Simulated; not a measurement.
SnSe2 (CdCl2 type), relaxed with r2SCAN+rVV10, was run in a plane-wave code under altered settings. All numbers are computed, without spin polarisation but where a row says otherwise.

```yaml
crystal:
  lattice:
    - [1.91229, 1.10406, 6.33509]
    - [-1.91229, 1.10406, 6.33509]
    - [0.00000, -2.20812, 6.33509]
  atoms:
    - { symbol: Sn, position: [0.00000, 0.00000, 0.00000] }
    - { symbol: Se, position: [0.25056, 0.25056, 0.25056] }
    - { symbol: Se, position: [0.74944, 0.74944, 0.74944] }
```

The base run's other keys:
```yaml
kpoints:
  mp_grid: { grid: [4, 4, 4] }
hamiltonian:
  xc: hse06
scf:
  occupations: { method: fixed }
  n_extra_bands: 4
```

It takes 18 iterations with 1545 plane waves at 420 eV and 13 k points, and leaves a mean stress of +0.46 GPa. The gap over this mesh is 1.051 eV. It ran on 4 threads of Arm Neoverse N1, with other jobs on the host.

Outcomes, with energy and stress as changes against the base:

| setting | outcome | ΔF (meV/atom) | Δ mean stress (GPa) | gap on the mesh (eV) | iterations | wall time |
| --- | --- | --- | --- | --- | --- | --- |
| PBE hybrid, exx coeff 1.0, unscreened | converged | – | -8.0 | 6.277 | 27 | 44 s |
| PBE hybrid, exx coeff 0.5, unscreened | converged | – | -3.0 | 3.144 | 24 | 36 s |
| PBE hybrid, exx coeff 0.1, unscreened | converged | – | +1.6 | 0.918 | 15 | 29 s |
| PBE hybrid, exx coeff 0.05, omega 0.1 1/Å | converged | – | +2.2 | 0.587 | 14 | 29 s |
| PBE hybrid, exx coeff -0.2, omega 0.5 1/Å | refused | – | – | – | – | 0.02 s |

A dash marks a value that wasn't obtained or can't be compared. Stress is positive in compression. The base took 34 s.

- PBE hybrid, exx coeff 1.0, unscreened. That is 100 % exact exchange, at all ranges, against HSE06's 25 % screened at 0.208 1/Å. The mean stress moves by -8.0 GPa and the gap on the mesh by +5.226 eV (to 6.277). Totals of different functionals aren't comparable.
- PBE hybrid, exx coeff 0.5, unscreened. That is 50 % exact exchange, at all ranges, against HSE06's 25 % screened at 0.208 1/Å. The mean stress moves by -3.0 GPa and the gap on the mesh by +2.092 eV (to 3.144). Totals of different functionals aren't comparable.
- PBE hybrid, exx coeff 0.1, unscreened. That is 10 % exact exchange, at all ranges, against HSE06's 25 % screened at 0.208 1/Å. The mean stress moves by +1.6 GPa and the gap on the mesh by -0.133 eV (to 0.918). Totals of different functionals aren't comparable.
- PBE hybrid, exx coeff 0.05, omega 0.1 1/Å. That is 5 % exact exchange, screened with ω = 0.1 1/Å, against HSE06's 25 % screened at 0.208 1/Å. The mean stress moves by +2.2 GPa and the gap on the mesh by -0.464 eV (to 0.587). Totals of different functionals aren't comparable. The program warns that on this mesh the truncation of the exchange isn't bounded, so part of the change can be an error of the mesh.
- PBE hybrid, exx coeff -0.2, omega 0.5 1/Å. It is rejected at once. Error: invalid value for `hamiltonian.xc.exx.coeff`: must be finite and in (0, 1]; got -0.2

Spin-orbit coupling is left out, which matters wherever the heavy atoms make up the band edges.

The stress of a hybrid is loosely converged in these runs.

The meshes of the hybrids are coarse, so their gaps aren't converged to the digits shown.
